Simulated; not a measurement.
A free-standing 1T monolayer of SnS2, relaxed with r2SCAN in a plane-wave code. In-plane lattice: a = 3.671 Å, b = 3.671 Å, γ = 120.0°; thickness between the outer nuclei 2.92 Å. Around Sn lie 6 S at 2.57 Å; around S lie 3 Sn at 2.57 Å.

The axes x, y and z are those of this cell:
```xyz
3
Lattice="3.6706 0.0000 0.0000 -1.8353 3.1788 0.0000 0.0000 0.0000 29.6879" Properties=species:S:1:pos:R:3 pbc="T T F"
Sn    0.0000    0.0000    9.0000
S     0.0000    2.1192   10.4617
S     1.8353    1.0596    7.5383
```
Two periodic directions, a and b.

Unstrained: PBE gives an indirect gap of 1.641 eV, from Γ–M (0.30 of the way from Γ) to M; the least direct gap is 1.881 eV at M. With r2SCAN the valence top lies at Γ–M (0.30 of the way from Γ) and the conduction bottom at M, 1.970 eV higher; the smallest vertical gap, at M, is 2.215 eV. The HSE06 gap is indirect, 2.469 eV (Γ–M (0.30 of the way from Γ) to M), below the direct gap of 2.737 eV at M. Meshes: PBE 12×12×1, r2SCAN 12×12×1, HSE06 6×6×1. Strains are changes of length per length, and xy shears are angles. After each strain the atoms were relaxed again with r2SCAN within the symmetry that the strain leaves, so tilts or polar shifts that break it weren't tested; points keep the names that they have in the unstrained zone. No spin polarisation and no zero-point or thermal motion; the cell was built from a prototype and may be hypothetical.

(1) Apply uniaxial -1.5 % along x, other directions held. How far does the gap move, against the unstrained cell?

(2) Estimate what xy shear, engineering strain (angle) +5.0 % does to the gap.

(3) Estimate what in-plane biaxial -2.5 % does to the gap.

(4) Apply in-plane biaxial +2.5 %. How far does the gap move, against the unstrained cell?

(5) Order the strained cells by their HSE06 gap, smallest first.
A. in-plane biaxial -2.5 %
B. in-plane biaxial +2.5 %
C. uniaxial -1.5 % along x, other directions held
D. xy shear, engineering strain (angle) +5.0 %

Answers

(1) PBE: the gap goes from 1.641 to 1.546 eV (-0.095 eV); the edges go from Γ–M (0.30) → M to Γ–M (0.29) → M. r2SCAN: the gap goes from 1.970 to 1.872 eV (-0.098 eV); the edges go from Γ–M (0.30) → M to Γ–M (0.29) → M. HSE06: the gap goes from 2.469 to 2.370 eV (-0.099 eV); the edges go from Γ–M (0.30) → M to Γ–M (0.29) → M. The r2SCAN energy rises by 2.2 meV an atom.

(2) PBE: the gap goes from 1.641 to 1.325 eV (-0.316 eV); the M points, equivalent before, split by 407 meV, and the conduction bottom lies at those like (1/2, 1/2, 0); the edges go from Γ–M (0.30) → M to Γ–M (0.33) → M. r2SCAN: the gap goes from 1.970 to 1.635 eV (-0.335 eV); the M points, equivalent before, split by 431 meV, and the conduction bottom lies at those like (1/2, 1/2, 0); the edges go from Γ–M (0.30) → M to Γ–M (0.33) → M. HSE06: the gap goes from 2.469 to 2.128 eV (-0.341 eV); the M points, equivalent before, split by 442 meV, and the conduction bottom lies at those like (1/2, 1/2, 0); the edges go from Γ–M (0.30) → M to Γ–M (0.33) → M. The r2SCAN energy rises by 9.1 meV an atom.

(3) PBE: the gap goes from 1.641 to 1.567 eV (-0.074 eV); the edges go from Γ–M (0.30) → M to Γ–M (0.24) → M. r2SCAN: the gap goes from 1.970 to 1.901 eV (-0.069 eV); the edges go from Γ–M (0.30) → M to Γ–M (0.24) → M. HSE06: the gap goes from 2.469 to 2.401 eV (-0.068 eV); the edges go from Γ–M (0.30) → M to Γ–M (0.24) → M. The r2SCAN energy rises by 15.9 meV an atom.

(4) PBE: the gap goes from 1.641 to 1.683 eV (+0.042 eV); the edges go from Γ–M (0.30) → M to Γ–M (0.35) → M. r2SCAN: the gap goes from 1.970 to 2.005 eV (+0.035 eV); the edges go from Γ–M (0.30) → M to Γ–M (0.35) → M. HSE06: the gap goes from 2.469 to 2.503 eV (+0.034 eV); the edges go from Γ–M (0.30) → M to Γ–M (0.35) → M. The r2SCAN energy rises by 14.1 meV an atom.

(5) D (2.13 eV), C (2.37 eV), A (2.40 eV), B (2.50 eV).

Spin-orbit coupling is left out, which matters wherever the heavy atoms make up the band edges.

Where an edge lies off the special points, it is a point of the mesh or the k point where a search put PBE's edge or least direct gap, reused for the other functionals, whose own edges may lie a little apart.

The meshes of the hybrids are coarse, so their gaps aren't converged to the digits shown.

For some runs the program warns that the potential is rough where the density is thin, which bears on empty states near the vacuum.

Wall time of the runs with 3 atoms in the input: PBE single point (5 runs), 2.4 to 7.3 s each; r2SCAN single point (5 runs), 5.7 to 16 s each; HSE06 single point (5 runs), 74 s to 4 min each. They ran on 4 threads of Intel Xeon Platinum 8488C (Sapphire Rapids). Launch command: `dft run input.yaml --threads 4 --pin off --max-ram 5529MiB --backend cpu --events-out ev --progress --plain --runs-dir out`. This isn't a like-for-like benchmark. The hosts were shared, and the program was a development build.
